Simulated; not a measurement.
# SnS (rocksalt type): from bands to localised orbitals

Where do the localised orbitals of SnS (rocksalt type) sit, how far are they spread, and how do the settings change that? Plan: PBE, anion s p, 6×6×6; PBE, anion s p, 4×4×4; PBE, anion s p, 8×8×8; PBE, anion p, 6×6×6; PBE, all s p, disentangled, 6×6×6; PBE, cation s and anion p, disentangled, 6×6×6; r2SCAN, anion s p, 6×6×6; r2SCAN, all s p, disentangled, 6×6×6; r2SCAN, cation s and anion p, disentangled, 6×6×6; HSE06, anion s p, 6×6×6 (level, trial orbitals, Wannier mesh).

Program: an electronic-structure code. Level of theory: plane waves, PAW. These are calculated values, not measurements.

1 further run of the same task is left out (it didn't finish).

## (1) Starting point

Symmetry: Fm-3m, No. 225, cubic system. The conventional cell has a = 5.807 Å, b = 5.807 Å, c = 5.807 Å, α = 90.00°, β = 90.00°, γ = 90.00°. Sn (site symmetry m-3m) is surrounded by 6 S at 2.90 Å. S (site symmetry m-3m) is surrounded by 6 Sn at 2.90 Å.

Structure file:

```xyz
2
Lattice="0.0000 2.9036 2.9036 2.9036 0.0000 2.9036 2.9036 2.9036 0.0000" Properties=species:S:1:pos:R:3 pbc="T T T"
Sn    0.0000    0.0000    0.0000
S     2.9036    2.9036    2.9036
```

The cell was relaxed beforehand with r2SCAN; those runs aren't shown. No run includes spin-orbit coupling, which matters for Sn.

## (2) PBE, anion s p, 6×6×6

The input, input.yaml:

```yaml
crystal:
  lattice:
    - [0.0, 2.9035651988, 2.9035651988]
    - [2.9035651988, 0.0, 2.9035651988]
    - [2.9035651988, 2.9035651988, 0.0]
  atoms:
    - { symbol: Sn, position: [0.0, 0.0, 0.0] }
    - { symbol: S, position: [0.5, 0.5, 0.5] }
kpoints:
  mp_grid: { grid: [6, 6, 6] }
  band_path:
    path:
      - [[0.0, 0.0, 0.0], [0.5, -9.871129360933e-35, 0.5], [0.625, 0.25, 0.625]]
      - [[0.375, 0.375, 0.75], [0.0, 0.0, 0.0], [0.5, 0.5, 0.5], [0.5, 0.25, 0.75], [0.5, -9.871129360933e-35, 0.5]]
    npoints: 10
hamiltonian:
  xc: pbe
scf:
  occupations: { method: fixed }
  n_extra_bands: 6
output:
  forces: false
  stress: false
  eigenvalues: true
  wannier:
    kmesh: [6, 6, 6]
    projections: [{ species: S, l: s, shell: 3 }, { species: S, l: p, shell: 3 }]
    minimise: true
    write_hr: true
    conv_tol: 1.0e-08
    max_iter: 3000
  write_density: true
  write_potential: true
  elf: true
  volumetric_format: npy
```

The run is started by

```
$ dft run input.yaml --threads 4 --pin off --max-ram 3686MiB --backend cpu --events-out ev --progress --plain --runs-dir out
```

Output (excerpt; [...] marks lines left out):

```text
Warning: RAYON_NUM_THREADS=4 ignored (pool sized by the plan → 4); use --threads N
scf.n_extra_bands = 6 over 10 filled bands (N_el = 20.0): the run solves 16 bands
[...]
Pseudopotentials: kind: paw
Pseudopotential: Sn, paw, valence charge 14, recommended cutoff 420 eV (normal), Sn.paw
Pseudopotential: S, paw, valence charge 6, recommended cutoff 420 eV (normal), S.paw
Functional definition: PBE
[...]
Crystal: 2 atoms, lattice volume = 48.958 Å³
Basis set: ecut = 420 eV, 941 PW (Γ)
Bands: 16, of which v1, the nominal top of the filled ones, is band 10 counted from 1 (9 counted from 0)
Symmetry: 48 space group operations
Space group: Fm-3m (ITA 225), of the structure as read, at distance tolerance 3.7e-5 Å
k-points: 16 of 216
[...]
NSCF: frozen V_eff on 19 k-points
the Wannier pass solved 19 of the 216 points of its mesh, and has the states at the others by symmetry: states obtained by the crystal's operations at points that were solved too leave a residual of 2.72e-13 eV (read by the count's bands and the next), within 4.17e-6 eV
SCF converged after 7 iterations
Free energy (F): -6927.112877 eV
[...]
E sigma→0 (E₀):  -6927.112877 eV
Fermi energy:    8.625858 eV
[...]
--- Band table (eV; the first three rows and the last of 16) ---
  k-point 0: bands = ["-13.0403", "-13.0403", "-13.0403", "-13.0320", "-13.0320", "-5.3883", "3.7756", "6.0149", "6.0149", "6.0149", "13.4228", "13.4228", "13.4228", "14.5499", "14.5499", "14.5499"]
[...]
Wannier search: line search 1 of at most 3000: gauge-dependent spread (as the search counts it) 2.2917294 Å², largest recent change 7.8e-2 Å² and fall left 1.5e-4 Å² against conv_tol 1.0e-8 Å², 0 stops escaped
```

It took 2.1 s on 4 threads of Arm Neoverse N1, shared host; peak memory 0.31 GiB.

wannier.win, as written (k points left out):

```
! dft wannier90 interface
! projections by site (counted from 0) and shell: 1 3S, 1 3P
! states of the run's bands (counted from 1): 6-6, combinations of 7-10
! their least projectability: 0.6708
num_bands = 4
num_wann  = 4
num_iter  = 2000
conv_tol = 1e-8
conv_window = 5
guiding_centres = true
write_hr = true

begin unit_cell_cart
Ang
  0.0  2.9035651988  2.9035651988
  2.9035651988  0.0  2.9035651988
  2.9035651988  2.9035651988  0.0
end unit_cell_cart

begin atoms_frac
Sn  0.0  0.0  0.0
S  0.5  0.5  0.5
end atoms_frac

mp_grid = 6 6 6
```

wannier.win names the bands that the functions span: 6, combinations of 7-10 (counted from 1; 10 are filled). Combinations are drawn from entangled bands, so such a model needn't follow any one band.

The head of wannier.spreads.toml:

```toml
omega_i_ang2 = 8.029666559475515
omega_d_ang2 = 0.0018915275164875036
omega_od_ang2 = 1.2500657774358275
omega_total_ang2 = 9.28162386442783
least_projectability = 0.6708153733961202
b_vectors_match_mmn = true
n_iter = 70
converged = true
rejected_fitted_steps = 0
```

The functions (centres in Å, on-site energies from the top of the filled bands):

```csv
n,x,y,z,spread (Å²),on-site (eV),nearest atoms,distance (Å)
1,2.585,2.585,2.585,2.313,-6.570,S2,0.55
2,2.799,2.799,3.428,2.323,-6.526,S2,0.54
3,3.428,2.799,2.799,2.323,-6.526,S2,0.54
4,2.799,3.428,2.799,2.323,-6.526,S2,0.54
```

The largest hoppings ⟨m, 0|H|n, R⟩, one of each Hermitian pair (signs follow the phases of the functions):

```csv
m,n,R,distance (Å),t (eV)
1,3,0 0 0,0.90,-2.172
1,2,0 0 0,0.90,-2.172
1,4,0 0 0,0.90,-2.172
2,3,0 0 0,0.89,-2.150
2,4,0 0 0,0.89,-2.150
3,4,0 0 0,0.89,-2.150
4,3,1 -1 0,3.22,-0.536
2,3,1 0 -1,3.22,-0.536
2,4,0 1 -1,3.22,-0.536
4,1,1 0 0,3.40,-0.360
3,1,0 1 0,3.40,-0.360
3,1,0 0 1,3.40,-0.360
2,1,0 1 0,3.40,-0.360
4,1,0 0 1,3.40,-0.360
```

Interpolated bands at the corners of the path, eV from the top of the filled bands:

```csv
point,e1,e2,e3,e4
Γ,-14.14,-2.74,-2.74,-2.74
X,-12.71,-5.97,-4.11,-4.11
U,-12.71,-5.67,-5.30,-3.66
K,-12.71,-5.67,-5.30,-3.66
Γ,-14.14,-2.74,-2.74,-2.74
L,-13.04,-8.39,-2.52,-2.52
W,-12.68,-5.12,-5.06,-2.14
X,-12.71,-5.97,-4.11,-4.11
```

Along the path each interpolated band stays within 0.02, 1.70, 0.91, 1.56 eV of the nearest computed level, from the lowest band up.

Misses of an eV or more mean that the model does not follow those bands.

Axes a, b and c in the maps are those of this run's conventional cell (a, b, c = 5.807, 5.807, 5.807 Å).

Density in a lattice plane of the grid's cell (edges 5.81 and 5.81 Å, at 0.000 of the third edge), which holds Sn and S.

Ten even steps from '0' (0.02 e/Å³) to '9' (16.47 e/Å³):
```
652000000000000000000025
210000000000000000000001
000000000000000000000000
000000000000000000000000
000000000000000000000000
000000000000000000000000
000000000000000000000000
000000000001210000000000
000000000025652000000000
000000000137973100000000
000000000025652000000000
000000000001210000000000
000000000000000000000000
000000000000000000000000
000000000000000000000000
000000000000000000000000
000000000000000000000000
210000000000000000000001
652000000000000000000025
973100000000000000000137
```
Columns run along the first of these edges and rows up along the second, over one cell in 24 and 20 even steps from the bottom left corner. Atoms in the plane (fractional): Sn at (0.00, 0.00), Sn at (0.50, 0.50), S at (0.00, 0.50), S at (0.50, 0.00).

ELF in the same plane.

Ten even steps from ' ' (0.00) to '@' (0.85):
```
    ..------==**@@@@%%==::==%%@@@@**==------..  
..::--==------++%%@@@@@@@@@@@@@@%%++------==--::
----------::::--**%%@@@@@@@@@@%%**--::::--------
------::::......--++**##%%##**++--......::::----
====--::....  ....::--======--::....  ....::--==
%%##**++--......::::----------::::......--++**##
@@@@@@%%**--::::------------------::::--**%%@@@@
@@@@@@@@%%++------==--::..::--==------++%%@@@@@@
::==%%@@@@**==------..      ..------==**@@@@%%==
  ..**@@@@##==------          ------==##@@@@**..
::==%%@@@@**==------..      ..------==**@@@@%%==
@@@@@@@@%%++------==--::..::--==------++%%@@@@@@
@@@@@@%%**--::::------------------::::--**%%@@@@
%%##**++--......::::----------::::......--++**##
====--::....  ....::--======--::....  ....::--==
------::::......--++**##%%##**++--......::::----
----------::::--**%%@@@@@@@@@@%%**--::::--------
..::--==------++%%@@@@@@@@@@@@@@%%++------==--::
    ..------==**@@@@%%==::==%%@@@@**==------..  
      ------==##@@@@**..  ..**@@@@##==------    
```
Columns run along the first of these edges and rows up along the second, over one cell in 24 and 20 even steps from the bottom left corner. Atoms in the plane (fractional): Sn at (0.00, 0.00), Sn at (0.50, 0.50), S at (0.00, 0.50), S at (0.50, 0.00).

Both are smooth fields of the valence electrons: close to the nuclei they are not physical.

Outside the cores ELF peaks at 0.86 in the shell around S, 0.8 Å from S.

## (3) PBE, anion s p, 4×4×4

input.yaml: that of step 2 with these lines changed.

```diff
@@ -25,3 +25,3 @@
   wannier:
-    kmesh: [6, 6, 6]
+    kmesh: [4, 4, 4]
     projections: [{ species: S, l: s, shell: 3 }, { species: S, l: p, shell: 3 }]
@@ -31,5 +31 @@
     max_iter: 3000
-  write_density: true
-  write_potential: true
-  elf: true
-  volumetric_format: npy
```

The run is started by

```
$ dft run input.yaml --threads 4 --pin off --max-ram 3686MiB --backend cpu --events-out ev --progress --plain --runs-dir out
```

Output (excerpt; [...] marks lines left out):

```text
Warning: RAYON_NUM_THREADS=4 ignored (pool sized by the plan → 4); use --threads N
scf.n_extra_bands = 6 over 10 filled bands (N_el = 20.0): the run solves 16 bands
[...]
Pseudopotentials: kind: paw
Pseudopotential: Sn, paw, valence charge 14, recommended cutoff 420 eV (normal), Sn.paw
Pseudopotential: S, paw, valence charge 6, recommended cutoff 420 eV (normal), S.paw
Functional definition: PBE
[...]
Crystal: 2 atoms, lattice volume = 48.958 Å³
Basis set: ecut = 420 eV, 941 PW (Γ)
Bands: 16, of which v1, the nominal top of the filled ones, is band 10 counted from 1 (9 counted from 0)
[...]
  k-point 0: bands = ["-13.0403", "-13.0403", "-13.0403", "-13.0320", "-13.0320", "-5.3883", "3.7756", "6.0149", "6.0149", "6.0149", "13.4228", "13.4228", "13.4228", "14.5499", "14.5499", "14.5499"]
[...]
Wannier search: line search 1 of at most 3000: gauge-dependent spread (as the search counts it) 2.2187314 Å², largest recent change 4.1e-2 Å² and fall left 1.2e-4 Å² against conv_tol 1.0e-8 Å², 0 stops escaped
WARN: <dir> 10 periodic images of 10 elements of H(R) lie 4.88e-4 to 1.95e-3 Å beyond their element's nearest image, near the 9.77e-4 Å window within which an element is shared among its images; whether they share it moves the interpolated H(k) by 1.2e-1 eV (Frobenius norm, root mean [...]
```

Run time: 1.6 s. Hardware: 4 threads of Arm Neoverse N1, shared host; peak memory 0.28 GiB.

wannier.win names the bands that the functions span: 6, combinations of 7-10 (counted from 1; 10 are filled). Combinations are drawn from entangled bands, so such a model needn't follow any one band.

The head of wannier.spreads.toml:

```toml
omega_i_ang2 = 6.778269652108072
omega_d_ang2 = 0.0018351842580705262
omega_od_ang2 = 1.254300940763284
omega_total_ang2 = 8.034405777129427
least_projectability = 0.6708153733818544
b_vectors_match_mmn = true
n_iter = 76
converged = true
rejected_fitted_steps = 0
```

The functions (centres in Å, on-site energies from the top of the filled bands):

```csv
n,x,y,z,spread (Å²),on-site (eV),nearest atoms,distance (Å)
1,2.577,2.577,2.577,2.005,-6.621,S2,0.57
2,2.795,2.795,3.437,2.010,-6.593,S2,0.56
3,3.437,2.795,2.795,2.010,-6.593,S2,0.56
4,2.795,3.437,2.795,2.010,-6.593,S2,0.56
```

Along the path each interpolated band stays within 0.06, 1.49, 0.92, 1.55 eV of the nearest computed level, from the lowest band up.

Misses of an eV or more mean that the model does not follow those bands.

## (4) PBE, anion s p, 8×8×8

input.yaml: that of step 3 with these lines changed.

```diff
@@ -25,3 +25,3 @@
   wannier:
-    kmesh: [4, 4, 4]
+    kmesh: [8, 8, 8]
     projections: [{ species: S, l: s, shell: 3 }, { species: S, l: p, shell: 3 }]
```

The run is started by

```
$ dft run input.yaml --threads 4 --pin off --max-ram 3686MiB --backend cpu --events-out ev --progress --plain --runs-dir out
```

Output (excerpt; [...] marks lines left out):

```text
Warning: RAYON_NUM_THREADS=4 ignored (pool sized by the plan → 4); use --threads N
scf.n_extra_bands = 6 over 10 filled bands (N_el = 20.0): the run solves 16 bands
[...]
Pseudopotentials: kind: paw
Pseudopotential: Sn, paw, valence charge 14, recommended cutoff 420 eV (normal), Sn.paw
Pseudopotential: S, paw, valence charge 6, recommended cutoff 420 eV (normal), S.paw
Functional definition: PBE
[...]
Crystal: 2 atoms, lattice volume = 48.958 Å³
[...]
Free energy (F): -6927.112877 eV
[...]
E sigma→0 (E₀):  -6927.112877 eV
Fermi energy:    8.625858 eV
[...]
--- Band table (eV; the first three rows and the last of 16) ---
  k-point 0: bands = ["-13.0403", "-13.0403", "-13.0403", "-13.0320", "-13.0320", "-5.3883", "3.7756", "6.0149", "6.0149", "6.0149", "13.4228", "13.4228", "13.4228", "14.5499", "14.5499", "14.5499"]
[...]
Wannier search: line search 1 of at most 3000: gauge-dependent spread (as the search counts it) 2.3166555 Å², largest recent change 9.8e-2 Å² and fall left 1.2e-4 Å² against conv_tol 1.0e-8 Å², 0 stops escaped
```

Wall time 2.8 s (4 threads of Arm Neoverse N1, shared host); peak memory 0.36 GiB.

wannier.win names the bands that the functions span: 6, combinations of 7-10 (counted from 1; 10 are filled). Combinations are drawn from entangled bands, so such a model needn't follow any one band.

The head of wannier.spreads.toml:

```toml
omega_i_ang2 = 8.938466013350876
omega_d_ang2 = 0.0019005495372377164
omega_od_ang2 = 1.2402147676234605
omega_total_ang2 = 10.180581330511574
least_projectability = 0.6708153733507938
b_vectors_match_mmn = true
n_iter = 53
converged = true
rejected_fitted_steps = 0
```

The functions (centres in Å, on-site energies from the top of the filled bands):

```csv
n,x,y,z,spread (Å²),on-site (eV),nearest atoms,distance (Å)
1,2.588,3.219,2.588,2.537,-6.559,S2,0.55
2,2.800,3.008,3.424,2.548,-6.517,S2,0.54
3,3.424,3.007,2.800,2.548,-6.517,S2,0.54
4,2.800,2.383,2.800,2.548,-6.517,S2,0.54
```

Along the path each interpolated band stays within 0.01, 1.85, 0.86, 1.75 eV of the nearest computed level, from the lowest band up.

Misses of an eV or more mean that the model does not follow those bands.

## (5) PBE, anion p, 6×6×6

input.yaml: that of step 4 with these lines changed.

```diff
@@ -25,4 +25,4 @@
   wannier:
-    kmesh: [8, 8, 8]
-    projections: [{ species: S, l: s, shell: 3 }, { species: S, l: p, shell: 3 }]
+    kmesh: [6, 6, 6]
+    projections: [{ species: S, l: p, shell: 3 }]
     minimise: true
```

The run is started by

```
$ dft run input.yaml --threads 4 --pin off --max-ram 3686MiB --backend cpu --events-out ev --progress --plain --runs-dir out
```

Output (excerpt; [...] marks lines left out):

```text
Warning: RAYON_NUM_THREADS=4 ignored (pool sized by the plan → 4); use --threads N
scf.n_extra_bands = 6 over 10 filled bands (N_el = 20.0): the run solves 16 bands
[...]
Pseudopotentials: kind: paw
Pseudopotential: Sn, paw, valence charge 14, recommended cutoff 420 eV (normal), Sn.paw
Pseudopotential: S, paw, valence charge 6, recommended cutoff 420 eV (normal), S.paw
Functional definition: PBE
[...]
Crystal: 2 atoms, lattice volume = 48.958 Å³
[...]
Free energy (F): -6927.112877 eV
[...]
E sigma→0 (E₀):  -6927.112877 eV
Fermi energy:    8.625858 eV
[...]
--- Band table (eV; the first three rows and the last of 16) ---
  k-point 0: bands = ["-13.0403", "-13.0403", "-13.0403", "-13.0320", "-13.0320", "-5.3883", "3.7756", "6.0149", "6.0149", "6.0149", "13.4228", "13.4228", "13.4228", "14.5499", "14.5499", "14.5499"]
[...]
Wannier search: line search 1 of at most 3000: gauge-dependent spread (as the search counts it) 0.1006736 Å², largest recent change 3.0e-3 Å² and fall left 5.8e-7 Å² against conv_tol 1.0e-8 Å², 0 stops escaped
```

Wall time 1.8 s (4 threads of Arm Neoverse N1, shared host); peak memory 0.3 GiB.

wannier.win, as written (k points left out):

```
! dft wannier90 interface
! projections by site (counted from 0) and shell: 1 3P
! states of the run's bands (counted from 1): combinations of 7-10
! their least projectability: 0.6708
num_bands = 3
num_wann  = 3
num_iter  = 2000
conv_tol = 1e-8
conv_window = 5
guiding_centres = true
write_hr = true

begin unit_cell_cart
Ang
  0.0  2.9035651988  2.9035651988
  2.9035651988  0.0  2.9035651988
  2.9035651988  2.9035651988  0.0
end unit_cell_cart

begin atoms_frac
Sn  0.0  0.0  0.0
S  0.5  0.5  0.5
end atoms_frac

mp_grid = 6 6 6
```

wannier.win names the bands that the functions span: combinations of 7-10 (counted from 1; 10 are filled). Combinations are drawn from entangled bands, so such a model needn't follow any one band.

The head of wannier.spreads.toml:

```toml
omega_i_ang2 = 9.273509185376604
omega_d_ang2 = 0.00000000000000000000013961403374139246
omega_od_ang2 = 0.10067298442501223
omega_total_ang2 = 9.374182169801616
least_projectability = 0.6708153733961209
b_vectors_match_mmn = true
n_iter = 7
converged = true
rejected_fitted_steps = 0
```

The functions (centres in Å, on-site energies from the top of the filled bands):

```csv
n,x,y,z,spread (Å²),on-site (eV),nearest atoms,distance (Å)
1,2.904,2.904,2.904,3.125,-4.269,S2,0.00
2,2.904,2.904,2.904,3.125,-4.269,S2,0.00
3,2.904,2.904,2.904,3.125,-4.269,S2,0.00
```

The largest hoppings ⟨m, 0|H|n, R⟩, one of each Hermitian pair (signs follow the phases of the functions):

```csv
m,n,R,distance (Å),t (eV)
1,3,1 0 0,4.11,0.397
1,3,0 1 -1,4.11,-0.397
3,1,1 0 0,4.11,0.397
3,1,0 1 -1,4.11,-0.397
1,2,1 0 -1,4.11,-0.397
2,1,1 0 -1,4.11,-0.397
1,2,0 1 0,4.11,0.397
2,1,0 1 0,4.11,0.397
```

Interpolated bands at the corners of the path, eV from the top of the filled bands:

```csv
point,e1,e2,e3
Γ,-2.74,-2.74,-2.74
X,-5.97,-4.11,-4.11
U,-5.65,-5.36,-3.65
K,-5.65,-5.36,-3.65
Γ,-2.74,-2.74,-2.74
L,-8.39,-2.52,-2.52
W,-5.08,-5.08,-2.17
X,-5.97,-4.11,-4.11
```

Along the path each interpolated band stays within 1.90, 0.90, 1.57 eV of the nearest computed level, from the lowest band up.

Misses of an eV or more mean that the model does not follow those bands.

[end of part 1 of 3]
